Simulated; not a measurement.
A relaxation of cell and atoms of CdO in the wurtzite structure with the program, at the level PBE. The start is a rough guess from atomic radii.

```yaml
crystal:
  lattice:
    - [3.1720892169, 0.0, 0.0]
    - [-1.5860446085, 2.7471098449, 0.0]
    - [0.0, 0.0, 5.1800216912]
  atoms:
    - { symbol: Cd, position: [0.3333333333, 0.6666666667, 0.0] }
    - { symbol: Cd, position: [0.6666666667, 0.3333333333, 0.5] }
    - { symbol: O, position: [0.3333333333, 0.6666666667, 0.375] }
    - { symbol: O, position: [0.6666666667, 0.3333333333, 0.875] }
kpoints:
  mp_grid: { grid: [12, 12, 4] }
hamiltonian:
  xc: pbe
scf:
  occupations: { method: fermi_dirac, width: 0.02 }
relax:
  f_tol: 0.005
  cell: {}
```

The trajectory has 15 recorded frames, each with positions in Å and forces in eV/Å. The last, and any step after a large change of cell, is solved on a basis re-selected at its cell; pressure is positive in compression.

Step 1: energy 0.0 meV/atom from step 1, largest force component 0.034 eV/Å, pressure +95.76 GPa
```xyz
4
Lattice="3.1721 0.0000 0.0000 -1.5860 2.7471 0.0000 0.0000 0.0000 5.1800" Properties=species:S:1:pos:R:3:forces:R:3 pbc="T T T"
Cd    0.0000    1.8314    0.0000    0.0000    0.0000    0.0343
Cd    1.5860    0.9157    2.5900    0.0000    0.0000    0.0343
O     0.0000    1.8314    1.9425    0.0000    0.0000   -0.0344
O     1.5860    0.9157    4.5325    0.0000    0.0000   -0.0344
```

Step 2: energy -716.4 meV/atom from step 1, largest force component 0.022 eV/Å, pressure +43.30 GPa
```xyz
4
Lattice="3.3271 0.0000 0.0000 -1.6635 2.8814 0.0000 0.0000 0.0000 5.4314" Properties=species:S:1:pos:R:3:forces:R:3 pbc="T T T"
Cd    0.0000    1.9209    0.0002    0.0000    0.0000   -0.0220
Cd    1.6635    0.9605    2.7159    0.0000    0.0000   -0.0220
O     0.0000    1.9209    2.0366    0.0000    0.0000    0.0220
O     1.6635    0.9605    4.7523    0.0000    0.0000    0.0220
```

Step 3: energy -1014.1 meV/atom from step 1, largest force component 0.066 eV/Å, pressure +12.28 GPa
```xyz
4
Lattice="3.4844 0.0000 0.0000 -1.7422 3.0176 0.0000 0.0000 0.0000 5.6509" Properties=species:S:1:pos:R:3:forces:R:3 pbc="T T T"
Cd    0.0000    2.0117   -0.0044    0.0000    0.0000   -0.0660
Cd    1.7422    1.0059    2.8210    0.0000    0.0000   -0.0660
O     0.0000    2.0117    2.1235    0.0000    0.0000    0.0661
O     1.7422    1.0059    4.9489    0.0000    0.0000    0.0661
```

Step 4: energy -1050.1 meV/atom from step 1, largest force component 0.068 eV/Å, pressure +1.91 GPa
```xyz
4
Lattice="3.5615 0.0000 0.0000 -1.7807 3.0843 0.0000 0.0000 0.0000 5.7293" Properties=species:S:1:pos:R:3:forces:R:3 pbc="T T T"
Cd    0.0000    2.0562   -0.0113    0.0000    0.0000   -0.0678
Cd    1.7807    1.0281    2.8533    0.0000    0.0000   -0.0678
O     0.0000    2.0562    2.1598    0.0000    0.0000    0.0676
O     1.7807    1.0281    5.0244    0.0000    0.0000    0.0676
```

Step 5: energy -1050.8 meV/atom from step 1, largest force component 0.048 eV/Å, pressure +0.06 GPa
```xyz
4
Lattice="3.5754 0.0000 0.0000 -1.7877 3.0964 0.0000 0.0000 0.0000 5.7477" Properties=species:S:1:pos:R:3:forces:R:3 pbc="T T T"
Cd    0.0000    2.0643   -0.0134    0.0000    0.0000   -0.0483
Cd    1.7877    1.0321    2.8605    0.0000    0.0000   -0.0483
O     0.0000    2.0643    2.1688    0.0000    0.0000    0.0485
O     1.7877    1.0321    5.0426    0.0000    0.0000    0.0485
```

Step 6: energy -1050.9 meV/atom from step 1, largest force component 0.022 eV/Å, pressure +0.05 GPa
```xyz
4
Lattice="3.5781 0.0000 0.0000 -1.7891 3.0988 0.0000 0.0000 0.0000 5.7383" Properties=species:S:1:pos:R:3:forces:R:3 pbc="T T T"
Cd    0.0000    2.0658   -0.0178    0.0000    0.0000   -0.0220
Cd    1.7891    1.0329    2.8513    0.0000    0.0000   -0.0220
O     0.0000    2.0658    2.1697    0.0000    0.0000    0.0221
O     1.7891    1.0329    5.0388    0.0000    0.0000    0.0221
```

Step 7: energy -1050.9 meV/atom from step 1, largest force component 0.000 eV/Å, pressure 0.00 GPa
```xyz
4
Lattice="3.5782 0.0000 0.0000 -1.7891 3.0989 0.0000 0.0000 0.0000 5.7398" Properties=species:S:1:pos:R:3:forces:R:3 pbc="T T T"
Cd    0.0000    2.0659   -0.0195    0.0000    0.0000    0.0001
Cd    1.7891    1.0330    2.8504    0.0000    0.0000    0.0001
O     0.0000    2.0659    2.1720    0.0000    0.0000   -0.0001
O     1.7891    1.0330    5.0419    0.0000    0.0000   -0.0001
```

Step 8: energy -1135.7 meV/atom from step 1, largest force component 0.003 eV/Å, pressure +6.54 GPa
```xyz
4
Lattice="3.5782 0.0000 0.0000 -1.7891 3.0989 0.0000 0.0000 0.0000 5.7398" Properties=species:S:1:pos:R:3:forces:R:3 pbc="T T T"
Cd    0.0000    2.0659   -0.0195    0.0000    0.0000    0.0033
Cd    1.7891    1.0330    2.8504    0.0000    0.0000    0.0033
O     0.0000    2.0659    2.1720    0.0000    0.0000   -0.0033
O     1.7891    1.0330    5.0419    0.0000    0.0000   -0.0033
```

Step 9: energy -1151.0 meV/atom from step 1, largest force component 0.001 eV/Å, pressure +2.00 GPa
```xyz
4
Lattice="3.6332 0.0000 0.0000 -1.8166 3.1464 0.0000 0.0000 0.0000 5.7960" Properties=species:S:1:pos:R:3:forces:R:3 pbc="T T T"
Cd    0.0000    2.0976   -0.0241    0.0000    0.0000    0.0008
Cd    1.8166    1.0488    2.8739    0.0000    0.0000    0.0008
O     0.0000    2.0976    2.1976    0.0000    0.0000   -0.0009
O     1.8166    1.0488    5.0957    0.0000    0.0000   -0.0009
```

Step 10: energy -1151.6 meV/atom from step 1, largest force component 0.006 eV/Å, pressure -0.36 GPa
```xyz
4
Lattice="3.6799 0.0000 0.0000 -1.8400 3.1869 0.0000 0.0000 0.0000 5.7817" Properties=species:S:1:pos:R:3:forces:R:3 pbc="T T T"
Cd    0.0000    2.1246   -0.0373    0.0000    0.0000    0.0062
Cd    1.8400    1.0623    2.8536    0.0000    0.0000    0.0062
O     0.0000    2.1246    2.2055    0.0000    0.0000   -0.0063
O     1.8400    1.0623    5.0963    0.0000    0.0000   -0.0063
```

Step 11: energy -1152.0 meV/atom from step 1, largest force component 0.002 eV/Å, pressure +0.01 GPa
```xyz
4
Lattice="3.6678 0.0000 0.0000 -1.8339 3.1764 0.0000 0.0000 0.0000 5.8004" Properties=species:S:1:pos:R:3:forces:R:3 pbc="T T T"
Cd    0.0000    2.1176   -0.0310    0.0000    0.0000   -0.0020
Cd    1.8339    1.0588    2.8692    0.0000    0.0000   -0.0020
O     0.0000    2.1176    2.2061    0.0000    0.0000    0.0019
O     1.8339    1.0588    5.1063    0.0000    0.0000    0.0019
```

Step 12: energy -1151.9 meV/atom from step 1, largest force component 0.002 eV/Å, pressure 0.00 GPa
```xyz
4
Lattice="3.6669 0.0000 0.0000 -1.8335 3.1756 0.0000 0.0000 0.0000 5.8044" Properties=species:S:1:pos:R:3:forces:R:3 pbc="T T T"
Cd    0.0000    2.1171   -0.0306    0.0000    0.0000    0.0022
Cd    1.8335    1.0585    2.8716    0.0000    0.0000    0.0022
O     0.0000    2.1171    2.2073    0.0000    0.0000   -0.0022
O     1.8335    1.0585    5.1095    0.0000    0.0000   -0.0022
```

Step 13: energy -1155.4 meV/atom from step 1, largest force component 0.002 eV/Å, pressure +0.04 GPa
```xyz
4
Lattice="3.6669 0.0000 0.0000 -1.8335 3.1756 0.0000 0.0000 0.0000 5.8044" Properties=species:S:1:pos:R:3:forces:R:3 pbc="T T T"
Cd    0.0000    2.1171   -0.0306    0.0000    0.0000    0.0024
Cd    1.8335    1.0585    2.8716    0.0000    0.0000    0.0024
O     0.0000    2.1171    2.2073    0.0000    0.0000   -0.0024
O     1.8335    1.0585    5.1095    0.0000    0.0000   -0.0024
```

Step 14: energy -1155.4 meV/atom from step 1, largest force component 0.000 eV/Å, pressure 0.00 GPa
```xyz
4
Lattice="3.6696 0.0000 0.0000 -1.8348 3.1780 0.0000 0.0000 0.0000 5.7973" Properties=species:S:1:pos:R:3:forces:R:3 pbc="T T T"
Cd    0.0000    2.1187   -0.0320    0.0000    0.0000    0.0000
Cd    1.8348    1.0593    2.8666    0.0000    0.0000    0.0000
O     0.0000    2.1187    2.2060    0.0000    0.0000    0.0000
O     1.8348    1.0593    5.1046    0.0000    0.0000    0.0000
```

Step 15: energy -1155.4 meV/atom from step 1, largest force component 0.000 eV/Å, pressure 0.00 GPa
```xyz
4
Lattice="3.6696 0.0000 0.0000 -1.8348 3.1780 0.0000 0.0000 0.0000 5.7973" Properties=species:S:1:pos:R:3:forces:R:3 pbc="T T T"
Cd    0.0000    2.1187   -0.0320    0.0000    0.0000    0.0001
Cd    1.8348    1.0593    2.8666    0.0000    0.0000    0.0001
O     0.0000    2.1187    2.2060    0.0000    0.0000   -0.0001
O     1.8348    1.0593    5.1046    0.0000    0.0000   -0.0001
```

In 12 steps the volume changed by +49.8 %; between the first SCF and the last, each on a basis chosen for its cell, the energy fell by 1155 meV an atom. Final cell: the symmetry is P6_3mc (No. 186, hexagonal); a = 3.670 Å, c = 5.797 Å in the conventional setting, 16.90 Å³ an atom. Cd has 4 O at 2.22–2.24 Å; O has 4 Cd at 2.22–2.24 Å.

Command: `dft run input.yaml --threads 4 --pin off --max-ram 7372MiB --backend cpu --events-out ev --progress --plain --runs-dir out`.

Question: It took 17 s on 4 threads of Intel(R) Xeon(R) Platinum 8488C (Sapphire Rapids) (shared host), load about 0.1 per core. What peak of host memory did it reach?

Answer: About 0.46 GiB.

No spin polarisation. The prototype was imposed, so other structures may be more stable.
